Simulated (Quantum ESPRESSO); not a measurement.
# In2Se2, 1 layer: a series in biaxial strain, part 5 of 9

Aim: how the results for In2Se2, 1 layer change with biaxial strain.

Quantum ESPRESSO 7.5; plane-wave DFT, PBE, GBRV ultrasoft pseudopotentials.

So far. Step 3 (Relaxation with pw.x, -4 %): The relaxation lowers the energy by 14 meV an atom. Step 6 (Bands along a path, -4 %): Along this path the valence top lies at Γ and the conduction bottom at Γ.

### 7. Self-consistent run, -4 %

Level of this step: plane-wave DFT, PBE, PseudoDojo fully relativistic norm-conserving pseudopotentials (Quantum ESPRESSO 7.5).

File m0.soc.in:

```
&control
  prefix = 'm0.soc'
  outdir = './out'
  pseudo_dir = './pseudo'
  calculation = 'scf'
  tprnfor = .true.
/
&system
  ibrav = 0
  nat = 4
  ntyp = 2
  ecutwfc = 78
  ecutrho = 312
  occupations = 'smearing'
  smearing = 'fd'
  degauss = 0.002
  noncolin = .true.
  lspinorb = .true.
  nbnd = 64
/
&electrons
  conv_thr = 1e-07
  mixing_beta = 0.4
  electron_maxstep = 120
  mixing_mode = 'plain'
/
ATOMIC_SPECIES
  Se  78.9710  Se.dojo-fr-pbe-0.4-standard.upf
  In  114.8180  In.dojo-fr-pbe-0.4-standard.upf
CELL_PARAMETERS angstrom
  3.91742133120000 0.00000000000000 0.00000000000000
  -1.95871066560000 3.39258639072000 0.00000000000000
  0.00000000000000 0.00000000000000 20.14290946400000
ATOMIC_POSITIONS crystal
  Se  0.333333333300 0.666666666700 0.362412060000
  In  0.000000000000 0.000000000000 0.430207637000
  In  0.000000000000 0.000000000000 0.569792363000
  Se  0.333333333300 0.666666666700 0.637587940000
K_POINTS automatic
  6 6 1 0 0 0
```

Launch:

```
OMP_NUM_THREADS=1 mpirun -n 16 pw.x -nk 2 -in m0.soc.in > m0.soc.out
```

The log of the run:

```text
[banner, memory and clock lines left out]
Program PWSCF v.7.5 starts
[citation notice left out]

[...]
Message from routine setup:
[...]
bravais-lattice index     =            0
     lattice parameter (alat)  =       7.4029  a.u.
     unit-cell volume          =    1806.5501 (a.u.)^3
     number of atoms/cell      =            4
     number of atomic types    =            2
     number of electrons       =        58.00
     number of Kohn-Sham states=           64
     kinetic-energy cutoff     =      78.0000  Ry
     charge density cutoff     =     312.0000  Ry
     scf convergence threshold =      1.0E-07
     mixing beta               =       0.4000
     number of iterations used =            8  plain     mixing
     Exchange-correlation= PBE
                           (   1   4   3   4   0   0   0)
     Non magnetic calculation with spin-orbit

[...]
PseudoPot. # 1 for Se read from file:
     ./pseudo/Se.dojo-fr-pbe-0.4-standard.upf
     Pseudo is Norm-conserving + core correction, Zval = 16.0
     Generated using ONCVPSP code by D. R. Hamann
     Using radial grid of 1214 points, 10 beta functions with:
                l(1) =   0
                l(2) =   0
                l(3) =   1
                l(4) =   1
                l(5) =   1
                l(6) =   1
                l(7) =   2
                l(8) =   2
                l(9) =   2
               l(10) =   2

     PseudoPot. # 2 for In read from file:
     ./pseudo/In.dojo-fr-pbe-0.4-standard.upf
     Pseudo is Norm-conserving + core correction, Zval = 13.0
     Generated using ONCVPSP code by D. R. Hamann
     Using radial grid of 1986 points, 10 beta functions with:
                l(1) =   0
                l(2) =   0
                l(3) =   1
                l(4) =   1
                l(5) =   1
                l(6) =   1
                l(7) =   2
                l(8) =   2
                l(9) =   2
               l(10) =   2

     atomic species   valence    mass     pseudopotential
     Se               16.00    78.97100     Se( 1.00)
     In               13.00   114.81800     In( 1.00)

     12 Sym. Ops. (no inversion) found

[...]
number of k points=     7  Fermi-Dirac smearing, width (Ry)=  0.0020
[...]
Dense  grid:   168023 G-vectors     FFT dimensions: (  45,  45, 216)

     Initial potential from superposition of free atoms

     starting charge      57.9920, renormalised to      58.0000

     negative rho (up, down):  8.835E-06 0.000E+00
     Starting wfcs are   72 randomized atomic wfcs

     per-process dynamical memory:    58.7 Mb

     Self-consistent Calculation

     iteration #  1     ecut=    78.00 Ry     beta= 0.40
     Davidson diagonalization with overlap
     ethr =  1.00E-02,  avg # of iterations =  3.4

     Threshold (ethr) on eigenvalues was too large:
     Diagonalizing with lowered threshold

     Davidson diagonalization with overlap
     ethr =  2.88E-04,  avg # of iterations =  2.6

     negative rho (up, down):  2.747E-06 0.000E+00

     total energy              =    -750.64587728 Ry
     estimated scf accuracy    <       0.15207900 Ry

     iteration #  2     ecut=    78.00 Ry     beta= 0.40
[...]
negative rho (up, down):  1.812E-06 0.000E+00

[...]
total energy              =    -750.66624655 Ry
     estimated scf accuracy    <       0.10659887 Ry

     iteration #  3     ecut=    78.00 Ry     beta= 0.40
[...]
negative rho (up, down):  4.660E-07 0.000E+00

[...]
total energy              =    -750.68340022 Ry
     estimated scf accuracy    <       0.00830829 Ry

     iteration #  4     ecut=    78.00 Ry     beta= 0.40
[...]
negative rho (up, down):  1.239E-08 0.000E+00

[...]
total energy              =    -750.68387763 Ry
     estimated scf accuracy    <       0.00155853 Ry

     iteration #  5     ecut=    78.00 Ry     beta= 0.40
[...]
total energy              =    -750.68412756 Ry
     estimated scf accuracy    <       0.00011889 Ry

     iteration #  6     ecut=    78.00 Ry     beta= 0.40
[...]
total energy              =    -750.68414998 Ry
     estimated scf accuracy    <       0.00000927 Ry

     iteration #  7     ecut=    78.00 Ry     beta= 0.40
[...]
total energy              =    -750.68415165 Ry
     estimated scf accuracy    <       0.00000664 Ry

     iteration #  8     ecut=    78.00 Ry     beta= 0.40
[...]
total energy              =    -750.68415314 Ry
     estimated scf accuracy    <       0.00000042 Ry

     iteration #  9     ecut=    78.00 Ry     beta= 0.40
[...]
End of self-consistent calculation

          k = 0.0000 0.0000 0.0000 ( 21119 PWs)   bands (ev):

   -47.5540 -47.5540 -47.5540 -47.5540 -47.5358 -47.5358 -47.5358 -47.5358
   -46.6640 -46.6640 -46.6640 -46.6640 -46.6487 -46.6487 -46.6486 -46.6486
   -46.6402 -46.6402 -46.6402 -46.6402 -14.7164 -14.7164 -14.6566 -14.6566
   -14.6417 -14.6417 -14.6215 -14.6215 -13.8749 -13.8749 -13.8459 -13.8459
   -13.8283 -13.8283 -13.7740 -13.7740 -13.7043 -13.7043 -13.6718 -13.6718
   -13.0093 -13.0093 -12.8882 -12.8882  -5.9379  -5.9379  -3.7032  -3.7032
    -0.8649  -0.8649  -0.7356  -0.7356  -0.4919  -0.4919  -0.4340  -0.4340
    -0.3722  -0.3722   1.5005   1.5005   2.8157   2.8157   4.8418   4.8418

          k = 0.0000 0.1925 0.0000 ( 21058 PWs)   bands (ev):

   -47.5540 -47.5540 -47.5540 -47.5540 -47.5358 -47.5358 -47.5358 -47.5358
   -46.6639 -46.6639 -46.6639 -46.6639 -46.6486 -46.6486 -46.6486 -46.6486
   -46.6402 -46.6402 -46.6402 -46.6402 -14.7337 -14.7337 -14.6698 -14.6698
   -14.6622 -14.6622 -14.6236 -14.6236 -13.9564 -13.9564 -13.8807 -13.8807
   -13.8326 -13.8326 -13.7709 -13.7709 -13.7174 -13.7174 -13.6487 -13.6487
   -12.7043 -12.7043 -12.5925 -12.5925  -5.7604  -5.7604  -3.7512  -3.7512
    -1.9186  -1.9186  -1.7184  -1.7184  -0.9068  -0.9068  -0.8515  -0.8515
    -0.5346  -0.5346   2.3414   2.3414   3.3953   3.3954   4.3401   4.3401

[...]
the Fermi energy is     0.5643 ev

!    total energy              =    -750.68415318 Ry
     estimated scf accuracy    <       0.00000004 Ry
     smearing contrib. (-TS)   =      -0.00000000 Ry
     internal energy E=F+TS    =    -750.68415318 Ry

     The total energy is F=E-TS. E is the sum of the following terms:
     one-electron contribution =   -2458.23989440 Ry
     hartree contribution      =    1238.12716097 Ry
     xc contribution           =    -176.94548765 Ry
     ewald contribution        =     646.37406790 Ry

     convergence has been achieved in   9 iterations

     Forces acting on atoms (cartesian axes, Ry/au):

     atom    1 type  1   force =     0.00000000    0.00000000   -0.00067868
     atom    2 type  2   force =    -0.00000000   -0.00000000    0.00006896
     atom    3 type  2   force =     0.00000000    0.00000000   -0.00006896
     atom    4 type  1   force =     0.00000000    0.00000000    0.00067868

     Total force =     0.000965     Total SCF correction =     0.001802
     SCF correction compared to forces is large: reduce conv_thr to get better values

[...]
```

It took 29 s on 16 MPI ranks of Arm Neoverse V2, shared host; peak memory 1.9 GiB.

This step gave:

* free energy: -10213.5782 eV
* Fermi energy: 0.5643 eV
* valence top, on the run's zero: -0.3722 eV
* conduction bottom, on the run's zero: 1.501 eV
* gap by band count: 1.873 eV

### 8. Band structure, -4 %

File m0.soc.bands.in:

```
&control
  prefix = 'm0.soc.bands'
  outdir = './out'
  pseudo_dir = './pseudo'
  calculation = 'bands'
/
&system
  ibrav = 0
  nat = 4
  ntyp = 2
  ecutwfc = 78
  ecutrho = 312
  occupations = 'smearing'
  smearing = 'fd'
  degauss = 0.002
  noncolin = .true.
  lspinorb = .true.
  nbnd = 64
/
&electrons
  conv_thr = 1e-07
  mixing_beta = 0.4
  electron_maxstep = 120
  mixing_mode = 'plain'
/
ATOMIC_SPECIES
  Se  78.9710  Se.dojo-fr-pbe-0.4-standard.upf
  In  114.8180  In.dojo-fr-pbe-0.4-standard.upf
CELL_PARAMETERS angstrom
  3.91742133120000 0.00000000000000 0.00000000000000
  -1.95871066560000 3.39258639072000 0.00000000000000
  0.00000000000000 0.00000000000000 20.14290946400000
ATOMIC_POSITIONS crystal
  Se  0.333333333300 0.666666666700 0.362412060000
  In  0.000000000000 0.000000000000 0.430207637000
  In  0.000000000000 0.000000000000 0.569792363000
  Se  0.333333333300 0.666666666700 0.637587940000
K_POINTS crystal_b
4
  0.0000000000 0.0000000000 0.0000000000 10
  0.5000000000 0.0000000000 0.0000000000 10
  0.3333333333 0.3333333333 0.0000000000 10
  0.0000000000 0.0000000000 0.0000000000 1
```

Launch:

```
cp -r out/m0.soc.save out/m0.soc.bands.save
cp out/m0.soc.xml out/m0.soc.bands.xml
OMP_NUM_THREADS=1 mpirun -n 16 pw.x -nk 16 -in m0.soc.bands.in > m0.soc.bands.out
```

The log of the run:

```text
[banner, memory and clock lines left out]
Program PWSCF v.7.5 starts
[citation notice left out]

[...]
Message from routine setup:
[...]
bravais-lattice index     =            0
     lattice parameter (alat)  =       7.4029  a.u.
     unit-cell volume          =    1806.5501 (a.u.)^3
     number of atoms/cell      =            4
     number of atomic types    =            2
     number of electrons       =        58.00
     number of Kohn-Sham states=           64
     kinetic-energy cutoff     =      78.0000  Ry
     charge density cutoff     =     312.0000  Ry
     Exchange-correlation= PBE
                           (   1   4   3   4   0   0   0)
     Non magnetic calculation with spin-orbit

[...]
PseudoPot. # 1 for Se read from file:
     ./pseudo/Se.dojo-fr-pbe-0.4-standard.upf
     Pseudo is Norm-conserving + core correction, Zval = 16.0
     Generated using ONCVPSP code by D. R. Hamann
     Using radial grid of 1214 points, 10 beta functions with:
                l(1) =   0
                l(2) =   0
                l(3) =   1
                l(4) =   1
                l(5) =   1
                l(6) =   1
                l(7) =   2
                l(8) =   2
                l(9) =   2
               l(10) =   2

     PseudoPot. # 2 for In read from file:
     ./pseudo/In.dojo-fr-pbe-0.4-standard.upf
     Pseudo is Norm-conserving + core correction, Zval = 13.0
     Generated using ONCVPSP code by D. R. Hamann
     Using radial grid of 1986 points, 10 beta functions with:
                l(1) =   0
                l(2) =   0
                l(3) =   1
                l(4) =   1
                l(5) =   1
                l(6) =   1
                l(7) =   2
                l(8) =   2
                l(9) =   2
               l(10) =   2

     atomic species   valence    mass     pseudopotential
     Se               16.00    78.97100     Se( 1.00)
     In               13.00   114.81800     In( 1.00)

     12 Sym. Ops. (no inversion) found

[...]
number of k points=    31  Fermi-Dirac smearing, width (Ry)=  0.0020
[...]
Dense  grid:   168023 G-vectors     FFT dimensions: (  45,  45, 216)

     The potential is recalculated from file :
     ./out/m0.soc.bands.save/charge-density

     Starting wfcs are   72 randomized atomic wfcs

     Band Structure Calculation
     Davidson diagonalization with overlap

     ethr =  1.72E-10,  avg # of iterations = 36.7

     End of band structure calculation

          k = 0.0000 0.0000 0.0000 ( 21119 PWs)   bands (ev):

   -47.5543 -47.5543 -47.5542 -47.5542 -47.5360 -47.5360 -47.5360 -47.5360
   -46.6642 -46.6642 -46.6642 -46.6642 -46.6489 -46.6489 -46.6488 -46.6488
   -46.6404 -46.6404 -46.6404 -46.6404 -14.7137 -14.7137 -14.6539 -14.6539
   -14.6391 -14.6391 -14.6188 -14.6188 -13.8723 -13.8723 -13.8432 -13.8432
   -13.8257 -13.8257 -13.7714 -13.7714 -13.7018 -13.7018 -13.6691 -13.6691
   -13.0086 -13.0086 -12.8875 -12.8875  -5.9357  -5.9357  -3.7022  -3.7022
    -0.8641  -0.8641  -0.7350  -0.7350  -0.4911  -0.4911  -0.4334  -0.4334
    -0.3716  -0.3716   1.5017   1.5017   2.8169   2.8169   4.8436   4.8436

          k = 0.0500 0.0289 0.0000 ( 21076 PWs)   bands (ev):

   -47.5542 -47.5542 -47.5542 -47.5542 -47.5360 -47.5360 -47.5360 -47.5360
   -46.6642 -46.6642 -46.6642 -46.6642 -46.6488 -46.6488 -46.6488 -46.6488
   -46.6404 -46.6404 -46.6403 -46.6403 -14.7151 -14.7151 -14.6553 -14.6553
   -14.6411 -14.6411 -14.6191 -14.6191 -13.8836 -13.8836 -13.8472 -13.8472
   -13.8259 -13.8259 -13.7715 -13.7715 -13.7043 -13.7043 -13.6655 -13.6655
   -12.9779 -12.9779 -12.8573 -12.8573  -5.9176  -5.9176  -3.7004  -3.7004
    -0.9408  -0.9408  -0.8243  -0.8243  -0.5819  -0.5819  -0.5097  -0.5097
    -0.4466  -0.4466   1.6500   1.6500   2.9860   2.9860   4.7426   4.7426

[...]
```

Elapsed: 89 s, on 16 MPI ranks; peak memory 6.2 GiB.

Read from the output:

| Item | Value |
| --- | --- |
| valence top, on the run's zero | -0.3716 eV |
| conduction bottom, on the run's zero | 1.502 eV |

Band numbers count within the set of bands kept for display. Electronic bands along the path, in eV, zero at the highest filled level of the SCF mesh; v1 is the highest filled band, c1 the lowest empty one:

```csv
point,v4,v3,v2,v1,c1,c2,c3,c4
Γ,-0.06,-0.06,0.00,0.00,1.87,1.87,3.19,3.19
halfway,-0.73,-0.73,-0.21,-0.21,2.90,2.90,3.02,3.02
M,-1.21,-1.21,-0.99,-0.99,2.26,2.26,2.35,2.35
halfway,-1.45,-1.39,-1.05,-1.00,2.52,2.54,2.74,2.81
K,-1.39,-1.33,-1.19,-1.09,2.35,2.38,2.96,3.09
halfway,-1.24,-1.21,-0.25,-0.24,3.07,3.16,3.35,3.38
Γ,-0.06,-0.06,0.00,0.00,1.87,1.87,3.19,3.19
```

Along this path the valence top lies at Γ and the conduction bottom at Γ.

(Part 5 of 9 ends here.)

[Logs are printed without paths, hosts, clocks, repeated set-up lines and the standing remarks that a program may print on its own settings, such as how far it seeks lower states.]

[Hosts, paths, dates, database ids (printed as entryN), source tags and the programs' standing remarks are cut or masked in the printed files.]

[Maps of the electrostatic potential energy from the unnamed code leave out the sawtooth potential of an applied field or a dipole correction, so their vacuum need not be flat; planar profiles and work functions include it.]
